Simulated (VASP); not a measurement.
# TiB (Cmcm) in VASP: single point with PBE+D3(BJ)

Aim: the single point of TiB with PBE+D3(BJ).

All numbers are computed with VASP 6.6.1; they aren't measurements. Logs are shortened: lines on timing, memory, paths and dates and some standing lists are left out, and cuts for length are marked.

## (1) The cell of the first run

The structure is orthorhombic, space group Cmcm (No. 63). Conventional cell: a = 3.244 Å, b = 8.384 Å, c = 3.021 Å, α = 90.00°, β = 90.00°, γ = 90.00°. Ti (site symmetry m2m) is surrounded by 7 B at 2.33 to 2.49 Å. B (site symmetry m2m) has 2 B at 1.80 Å as nearest neighbours.

The cell was built by a generator and needn't be a form met in nature.

## (2) Single point, PBE+D3(BJ) (relaxed again under DFT PBE+D3(BJ), scalar-relativistic, plane waves, PAW)

Contents of INCAR:

```
SYSTEM = TiB
ALGO = Fast
EDIFF = 1E-6
ENCUT = 520
GGA = PE
ISIF = 2
ISMEAR = 0
IVDW = 12
LASPH = .True.
LCHARG = .False.
LREAL = .False.
LWAVE = .False.
NBANDS = 23
NELM = 100
PREC = Accurate
SIGMA = 0.1
```

Contents of KPOINTS:

```
k-points
0
Gamma
  14 14 14
  0 0 0
```

Contents of POSCAR:

```
TiB
1.0
    1.6220832765     -4.1920474936      0.0000000000
    1.6220832765      4.1920474936      0.0000000000
    0.0000000000      0.0000000000      3.0214681970
Ti B
2 2
Direct
    0.8556375101      0.1443624899      0.7500000000
    0.1443624899      0.8556375101      0.2500000000
    0.5587504137      0.4412495863      0.7500000000
    0.4412495863      0.5587504137      0.2500000000
```

Potentials or basis: VASP PAW PBE potentials, release 64 (Ti_sv, B).

The run is started by

```bash
cat potpaw_PBE.64/Ti_sv/POTCAR potpaw_PBE.64/B/POTCAR > POTCAR
mpirun -np 1 vasp_std > vasp.out
```

OUTCAR:

```text
SYSTEM = TiB
   EDIFF = 1E-6
   ENCUT = 520
   GGA = PE
   ISIF = 2
   ISMEAR = 0
   IVDW = 12
   LASPH = .True.
   LREAL = .False.
   NELM = 100
   PREC = Accurate
 IVDW          = 12

 ion  position               nearest neighbor table
   1  0.856  0.144  0.750-   4 2.33   4 2.33   4 2.33   4 2.33   3 2.35   3 2.35   3 2.49   2 2.84
                             2 2.84   2 2.84   2 2.84   2 2.85   2 2.85
   2  0.144  0.856  0.250-   3 2.33   3 2.33   3 2.33   3 2.33   4 2.35   4 2.35   4 2.49   1 2.84
                             1 2.84   1 2.84   1 2.84   1 2.85   1 2.85
   3  0.559  0.441  0.750-   4 1.80   4 1.80   2 2.33   2 2.33   2 2.33   2 2.33   1 2.35   1 2.35
                             1 2.49
   4  0.441  0.559  0.250-   3 1.80   3 1.80   1 2.33   1 2.33   1 2.33   1 2.33   2 2.35   2 2.35
                             2 2.49

  LATTYP: Found a base centered orthorhombic cell.
 ALAT       =     3.2441665530
 B/A-ratio  =     2.5843602202
 C/A-ratio  =     0.9313542161

  Lattice vectors:

 A1 = (   1.6220832765,  -4.1920474936,   0.0000000000)
 A2 = (   1.6220832765,   4.1920474936,   0.0000000000)
 A3 = (   0.0000000000,   0.0000000000,   3.0214681970)

Analysis of symmetry for initial positions (statically):
=====================================================================
 Subroutine PRICEL returns:
 Original cell was already a primitive cell.

 Routine SETGRP: Setting up the symmetry group for a
 base centered orthorhombic supercell.

 Subroutine GETGRP returns: Found  8 space group operations
 (whereof  4 operations were pure point group operations)
 out of a pool of  8 trial point group operations.

The static configuration has the point symmetry C_2h.
 The point group associated with its full space group is D_2h.

Analysis of symmetry for dynamics (positions and initial velocities):
=====================================================================
 Subroutine PRICEL returns:
 Original cell was already a primitive cell.

 Routine SETGRP: Setting up the symmetry group for a
 base centered orthorhombic supercell.

 Subroutine GETGRP returns: Found  8 space group operations
 (whereof  4 operations were pure point group operations)
 out of a pool of  8 trial point group operations.

The dynamic configuration has the point symmetry C_2h.
 The point group associated with its full space group is D_2h.

 Subroutine INISYM returns: Found  8 space group operations
 (whereof  4 operations are pure point group operations),
 and found     1 'primitive' translations

----------------------------------------------------------------------------------------

                                     Primitive cell

  volume of cell :      41.0911

  direct lattice vectors                    reciprocal lattice vectors
     1.622083276 -4.192047494  0.000000000     0.308245580 -0.119273458  0.000000000
     1.622083276  4.192047494  0.000000000     0.308245580  0.119273458  0.000000000
     0.000000000  0.000000000  3.021468197     0.000000000  0.000000000  0.330964927

  length of vectors
     4.494932296  4.494932296  3.021468197     0.330517012  0.330517012  0.330964927

  position of ions in fractional coordinates (direct lattice)
     0.855637510  0.144362490  0.750000000
     0.144362490  0.855637510  0.250000000
     0.558750414  0.441249586  0.750000000
     0.441249586  0.558750414  0.250000000

  ion indices of the primitive-cell ions
   primitive index   ion index
                 1           1
                 2           2
                 3           3
                 4           4

----------------------------------------------------------------------------------------

 KPOINTS: k-points

Automatic generation of k-mesh.
 Grid dimensions read from file:
 generate k-points for:   14   14   14

 Generating k-lattice:

  Cartesian coordinates                     Fractional coordinates (reciprocal lattice)
     0.022017541 -0.008519533  0.000000000     0.071428571  0.000000000  0.000000000
     0.022017541  0.008519533  0.000000000     0.000000000  0.071428571  0.000000000
     0.000000000  0.000000000  0.023640352     0.000000000  0.000000000  0.071428571

  Length of vectors
     0.023608358  0.023608358  0.023640352

  Shift w.r.t. Gamma in fractional coordinates (k-lattice)
     0.000000000  0.000000000  0.000000000

 Subroutine IBZKPT returns following result:
 ===========================================

 Found    456 irreducible k-points:

 Following reciprocal coordinates:
            Coordinates               Weight
  0.000000  0.000000  0.000000      1.000000
  0.071429 -0.000000  0.000000      4.000000
  0.142857 -0.000000  0.000000      4.000000
  0.214286 -0.000000  0.000000      4.000000
  0.285714 -0.000000  0.000000      4.000000
  0.357143 -0.000000  0.000000      4.000000
[... 16 lines left out ...]
  0.214286  0.142857  0.000000      4.000000
  0.285714  0.142857  0.000000      4.000000
 [... further k-points ...]
   k-points           NKPTS =    456   k-points in BZ     NKDIM =    456   number of bands    NBANDS=     23
   number of dos      NEDOS =    301   number of ions     NIONS =      4
   total plane-waves  NPLWV =  31104
   dimension x,y,z NGX =    36 NGY =   36 NGZ =   24
   dimension x,y,z NGXF=    72 NGYF=   72 NGZF=   48
   ions per type =               2   2
   NGX,Y,Z   is equivalent  to a cutoff of  13.31, 13.31, 13.21 a.u.
   NGXF,Y,Z  is equivalent  to a cutoff of  26.63, 26.63, 26.41 a.u.
 SYSTEM =  TiB
   PREC   = accura    normal or accurate (medium, high low for compatibility)
   ISTART =      0    job   : 0-new  1-cont  2-samecut
   ICHARG =      2    charge: 1-file 2-atom 10-const
   ISPIN  =      1    spin polarized calculation?
   LNONCOLLINEAR =      F non collinear calculations
   LSORBIT =      F    spin-orbit coupling
   LASPH  =      T    aspherical Exc in radial PAW
   ENCUT  =  520.0 eV  38.22 Ry    6.18 a.u.   8.36  8.36  5.62*2*pi/ulx,y,z
   NELM   =    100;   NELMIN=  2; NELMDL= -5     # of ELM steps
   EDIFF  = 0.1E-05   stopping-criterion for ELM
   LREAL  =      F    real-space projection
   EDIFFG = 0.1E-04   stopping-criterion for IOM
   NSW    =      0    number of steps for IOM
   IBRION =     -1    ionic relax: 0-MD 1-quasi-New 2-CG
   NFREE  =      0    steps in history (QN), initial steepest desc. (CG)
   ISIF   =      2    stress and relaxation
   ISYM   =      2    0-nonsym 1-usesym 2-fastsym
   POTIM  = 0.5000    time-step for ionic-motion
   TEBEG  =    0.0;   TEEND  =   0.0 temperature during run
   PSTRESS=    0.0 pullay stress
   NELECT =      30.0000    total number of electrons
   NUPDOWN=      -1.0000    fix difference up-down
   EMIN   =  10.00;   EMAX   =-10.00  energy-range for DOS
   EFERMI =   0.00;   METHOD = LEGACY
   ISMEAR =     0;   SIGMA  =   0.10  broadening in eV -4-tet -1-fermi 0-gaus
   EFERMI_NEDOS =   21; number of points for ismear=-14 and -15
   IALGO  =     68    algorithm
   IMIX   =      4    mixing-type and parameters
     AMIX     =   0.40;   BMIX     =  1.00
     AMIX_MAG =   1.60;   BMIX_MAG =  1.00
  volume/ion in A,a.u.               =      10.27        69.32
  Fermi-wavevector in a.u.,A,eV,Ry     =   1.474120  2.785683 29.565859  2.173029
  Thomas-Fermi vector in A             =   2.588930
   LORBIT       =      0    0 simple, 1 ext, 2 COOP (PROOUT), +10 PAW based schemes
   GGA     = PE    functional components
   LHFCALC =     F    Hartree Fock is set to
   AEXX    =    0.0000 exact exchange contribution
   IVDW    =    12    specifies the selected vdW correction
   LEPSILON=     F    determine dielectric tensor
   LRPA    =     F    only Hartree local field effects (RPA)
 non-spin polarized calculation
 RMM-DIIS sequential band-by-band and
 Gauss-broadening in eV      SIGMA  =   0.10
  energy-cutoff  :      520.00
  volume of cell :       41.09
 maximum number of plane-waves:      1126
 NGX is ok and might be reduce to    36
   NGX = 17   NGY = 17   NGZ = 11

 number of electron      30.0000001 magnetization

 Free energy of the ion-electron system (eV)
  ---------------------------------------------------
  ext. energy  EPLUGINS =         0.00000000
  ---------------------------------------------------
  free energy    TOTEN  =       -32.37915773 eV

  energy without entropy =      -32.36930258  energy(sigma->0) =      -32.37423016

 E-fermi :   9.0899     XC(G=0): -12.5459

 val. band max:        9.0790061850   @ k =   0.5000   0.2143   0.3571
 cond. band min:       9.0923570879   @ k =  -0.3571   0.2143   0.2143
 fundamental gap:      0.0133509029
 Fermi energy:         9.0898505820

 k-point     1 :       0.0000    0.0000    0.0000
  band No.  band energies     occupation
      1     -47.1322      2.00000
      2     -46.9689      2.00000
      3     -23.6442      2.00000
      4     -23.3856      2.00000
      5     -23.2985      2.00000
      6     -23.2266      2.00000
[... 15 lines left out ...]
     22      14.8199      0.00000
     23      15.2315      0.00000

 k-point     2 :       0.0714   -0.0000    0.0000
  band No.  band energies     occupation
      1     -47.1298      2.00000
      2     -46.9701      2.00000
      3     -23.6413      2.00000
      4     -23.3962      2.00000
      5     -23.2947      2.00000
      6     -23.2335      2.00000
[... 15 lines left out ...]
     22      14.4991      0.00000
     23      15.4452      0.00000

 k-point     3 :       0.1429   -0.0000    0.0000
  band No.  band energies     occupation
      1     -47.1228      2.00000
      2     -46.9738      2.00000
      3     -23.6342      2.00000
      4     -23.4251      2.00000
      5     -23.2837      2.00000
      6     -23.2511      2.00000
[... 15 lines left out ...]
     22      13.9429      0.00000
     23      15.8851      0.00000
[... 495 lines left out ...]
 k-point    23 :       0.2143    0.1429    0.0000
  band No.  band energies     occupation
      1     -47.0911      2.00000
      2     -46.9904      2.00000
      3     -23.6532      2.00000
      4     -23.5139      2.00000
      5     -23.3191      2.00000
      6     -23.2339      2.00000
[... 15 lines left out ...]
     22      14.4479      0.00000
     23      15.8332      0.00000

 k-point    24 :       0.2857    0.1429    0.0000
  band No.  band energies     occupation
      1     -47.0774      2.00000
      2     -47.0008      2.00000
      3     -23.6624      2.00000
      4     -23.5332      2.00000
      5     -23.3144      2.00000
      6     -23.2118      2.00000
[... 15 lines left out ...]
     22      15.1782      0.00000
     23      17.1645      0.00000

 [... further k-points ...]

------------------------ aborting loop because EDIFF is reached ----------------------------------------

 Edisp (eV)   -1.93727

 E8    (eV) :    -0.8463

  FORCE on cell =-STRESS in cart. coord.  units (eV):
  Direction    XX          YY          ZZ          XY          YZ          ZX
  --------------------------------------------------------------------------------------
  -------------------------------------------------------------------------------------
  Total       0.00840    -0.01492    -0.00680     0.00000     0.00000     0.00000
  in kB       0.32737    -0.58184    -0.26525     0.00000     0.00000     0.00000
  external pressure =       -0.17 kB  Pullay stress =        0.00 kB

 VOLUME and BASIS-vectors are now :
 -----------------------------------------------------------------------------
  energy-cutoff  :      520.00
  volume of cell :       41.09
      direct lattice vectors                 reciprocal lattice vectors
     1.622083276 -4.192047494  0.000000000     0.308245580 -0.119273458  0.000000000
     1.622083276  4.192047494  0.000000000     0.308245580  0.119273458  0.000000000
     0.000000000  0.000000000  3.021468197     0.000000000  0.000000000  0.330964927

 POSITION                                       TOTAL-FORCE (eV/Angst)
 -----------------------------------------------------------------------------------
      1.62208     -2.98170      2.26610         0.000000      0.015298      0.000000
      1.62208      2.98170      0.75537         0.000000     -0.015298      0.000000
      1.62208     -0.49257      2.26610         0.000000     -0.002984     -0.000000
      1.62208      0.49257      0.75537         0.000000      0.002984      0.000000
 -----------------------------------------------------------------------------------
    total drift:                                0.000000     -0.000000     -0.000000

  FREE ENERGIE OF THE ION-ELECTRON SYSTEM (eV)
  ---------------------------------------------------
  free  energy   TOTEN  =       -34.3164308999 eV

  energy  without entropy=      -34.3065757488  energy(sigma->0) =      -34.31150332
```

Wall time 22 min (1 thread of Intel Xeon Platinum 8259CL at 2.50GHz (Skylake/Cascade Lake), shared host); peak memory 0.49 GiB.

What came out:

- Free energy: -34.3164 eV
- Pressure: 0.0 GPa
- Largest force: 0.015 eV/Å
- Band gap on the k mesh: none (metal or under the smearing width)
- Dispersion energy per atom: -0.484 eV

Forces in eV/Å, atoms in the order of the input:
```
Ti   0.000  0.015  0.000
Ti   0.000 -0.015  0.000
B    0.000 -0.003  0.000
B    0.000  0.003  0.000
```

Caveat: pairwise dispersion overbinds metals, which lowers pressure and volume.
